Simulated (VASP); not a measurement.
A VASP 6.6.1 single-point calculation on BaF2

INCAR

```
NELECT = 23
ISMEAR = -1
NBANDS = 19
EDIFF = 1E-6
IBRION = -1
PREC = Accurate
LASPH = .TRUE.
NELM = 100
NSW = 0
ISIF = 2
GGA = RE
LWAVE = .FALSE.
SIGMA = 0.02
LCHARG = .FALSE.
LREAL = .FALSE.
ENCUT = 520
```

KPOINTS

```
KPOINTS created by Atomic Simulation Environment
0
Gamma
8 8 8
0 0 0
```

POSCAR

```
Ba F
 1.0000000000000000
    -0.0000000000000000    3.0971637718237388    3.0971637718237388
     3.0971637718237388   -0.0000000000000000    3.0971637718237388
     3.0971637718237388    3.0971637718237388   -0.0000000000000000
 Ba  F
   1   2
Cartesian
  0.0000000000000000 -0.0000000000000000 -0.0000000000000000
  1.5485818859118694  1.5485818859118694  1.5485818859118694
  4.6457456577356080  4.6457456577356080  4.6457456577356080
```

The recommended PBE PAW datasets give the neutral cell 24 valence electrons.

Command

```
mpirun -np 1 vasp_std
```

OSZICAR

```
N       E                     dE             d eps       ncg     rms          rms(c)
DAV:   1     0.139008087988E+03    0.13901E+03   -0.12199E+04  1102   0.110E+03
DAV:   2    -0.612972424668E+01   -0.14514E+03   -0.14243E+03  1346   0.251E+02
DAV:   3    -0.130943647444E+02   -0.69646E+01   -0.68944E+01  1390   0.546E+01
DAV:   4    -0.132149271576E+02   -0.12056E+00   -0.12039E+00  1314   0.703E+00
DAV:   5    -0.132179165293E+02   -0.29894E-02   -0.29892E-02  1337   0.890E-01    0.498E+00
DAV:   6    -0.136318698051E+02   -0.41395E+00   -0.69345E-01  1188   0.740E+00    0.264E+00
DAV:   7    -0.136684176525E+02   -0.36548E-01   -0.11083E-01  1385   0.253E+00    0.137E+00
DAV:   8    -0.137064569105E+02   -0.38039E-01   -0.47913E-02  1120   0.205E+00    0.326E-01
DAV:   9    -0.137071892201E+02   -0.73231E-03   -0.10212E-02  1216   0.785E-01    0.101E-01
DAV:  10    -0.137086383720E+02   -0.14492E-02   -0.14204E-03  1123   0.325E-01    0.647E-02
DAV:  11    -0.137086229474E+02    0.15425E-04   -0.24071E-04  1159   0.130E-01    0.904E-03
DAV:  12    -0.137086263774E+02   -0.34300E-05   -0.18556E-05  1225   0.349E-02    0.337E-03
DAV:  13    -0.137086278017E+02   -0.14243E-05   -0.58495E-06  1141   0.205E-02    0.276E-03
DAV:  14    -0.137086272448E+02    0.55683E-06   -0.10246E-06   946   0.750E-03
   1 F= -.13708627E+02 E0= -.13696271E+02  d E =-.247119E-01
```

From OUTCAR

```
k-points           NKPTS =     29   k-points in BZ     NKDIM =     29   number of bands    NBANDS=     19

   NELECT =      23.0000    total number of electrons

   dimension x,y,z NGX =    36 NGY =   36 NGZ =   36
   dimension x,y,z NGXF=    72 NGYF=   72 NGZF=   72

  energy-cutoff  :      520.00
  volume of cell :       59.42
      direct lattice vectors                 reciprocal lattice vectors
     0.000000000  3.097163772  3.097163772    -0.161438024  0.161438024  0.161438024
     3.097163772  0.000000000  3.097163772     0.161438024 -0.161438024  0.161438024
     3.097163772  3.097163772  0.000000000     0.161438024  0.161438024 -0.161438024

 k-points in reciprocal lattice and weights: KPOINTS created by Atomic Simulation Env
   0.00000000  0.00000000  0.00000000       0.002
   0.12500000  0.00000000  0.00000000       0.016
   0.25000000  0.00000000  0.00000000       0.016
   0.37500000  0.00000000  0.00000000       0.016
   0.50000000  0.00000000  0.00000000       0.008
   0.12500000  0.12500000  0.00000000       0.012
   0.25000000  0.12500000  0.00000000       0.047
   0.37500000  0.12500000  0.00000000       0.047
   ...

 E-fermi :  -3.3894

 k-point     1 :       0.0000    0.0000    0.0000
  band No.  band energies     occupation
      1     -24.9128      2.00000
      2     -22.5295      2.00000
      3     -22.2266      2.00000
      4      -9.6154      2.00000
      5      -9.6154      2.00000
      6      -9.6154      2.00000
      7      -4.5964      2.00000
      8      -4.5964      2.00000
      9      -4.5964      2.00000
     10      -3.4096      1.46727
     11      -3.4096      1.46717
     12      -3.4096      1.46717
     13       5.6820      0.00000
     14       7.7575      0.00000
     15       7.7575      0.00000
     16       9.4272      0.00000
     17       9.4272      0.00000
     18       9.4272      0.00000
     19      14.4236      0.00000

 k-point     2 :       0.1250    0.0000    0.0000
  band No.  band energies     occupation
      1     -24.8687      2.00000
      2     -22.5405      2.00000
      3     -22.2764      2.00000
      4      -9.6509      2.00000
      5      -9.6437      2.00000
      6      -9.6437      2.00000
      7      -4.5396      2.00000
      8      -4.5396      2.00000
      9      -4.4492      2.00000
     10      -3.4948      1.98977
     11      -3.4197      1.64067
     12      -3.4197      1.64060
     13       6.0042      0.00000
     14       7.7425      0.00000
     15       7.7425      0.00000
     16       9.2774      0.00000
     17       9.4574      0.00000
     18       9.4574      0.00000
     19      13.7755      0.00000

 k-point     3 :       0.2500    0.0000    0.0000
  band No.  band energies     occupation
      1     -24.7541      2.00000
      2     -22.5812      2.00000
      3     -22.3940      2.00000
      4      -9.7275      2.00000
      5      -9.7098      2.00000
      6      -9.7098      2.00000
      7      -4.4110      2.00000
      8      -4.4110      2.00000
      9      -4.0992      2.00000
     10      -3.6786      2.00000
     11      -3.4362      1.82443
     12      -3.4362      1.82440
     13       6.7514      0.00000
     14       7.7142      0.00000
     15       7.7142      0.00000
     16       8.9986      0.00000
     17       9.5599      0.00000
     18       9.5599      0.00000
     19      12.7242      0.00000

 ...

  Total       -2.5887853     -2.5887853     -2.5887853     -0.0000000      0.0000000     -0.0000000
  in kB      -69.8046117    -69.8046117    -69.8046117     -0.0000000      0.0000000     -0.0000000
  external PRESSURE =     -69.8046117 kB  Pullay stress =       0.0000000 kB

 POSITION                                       TOTAL-FORCE (eV/Angst)
 -----------------------------------------------------------------------------------
      0.00000      0.00000      0.00000        -0.000000      0.000000     -0.000000
      1.54858      1.54858      1.54858        -0.000000     -0.000000     -0.000000
      4.64575      4.64575      4.64575         0.000000      0.000000      0.000000
 -----------------------------------------------------------------------------------
    total drift:                                0.000000      0.000000      0.000000

  FREE ENERGIE OF THE ION-ELECTRON SYSTEM (eV)
  ---------------------------------------------------
  free  energy   TOTEN  =       -13.7086272448 eV

  energy  without entropy=      -13.6839153307  energy(sigma->0) =      -13.69627129
```

It converged. Results: pressure -7.0 GPa.

The cell is charged and sits in a uniform background.

On sound settings PBE gives a gap of 6.77 eV on its mesh and a pressure of 2.5 GPa for the intended cell.

The run took about 32 s on one core of a shared host (Intel Xeon Platinum 8488C) and held 0.2 GiB at most.
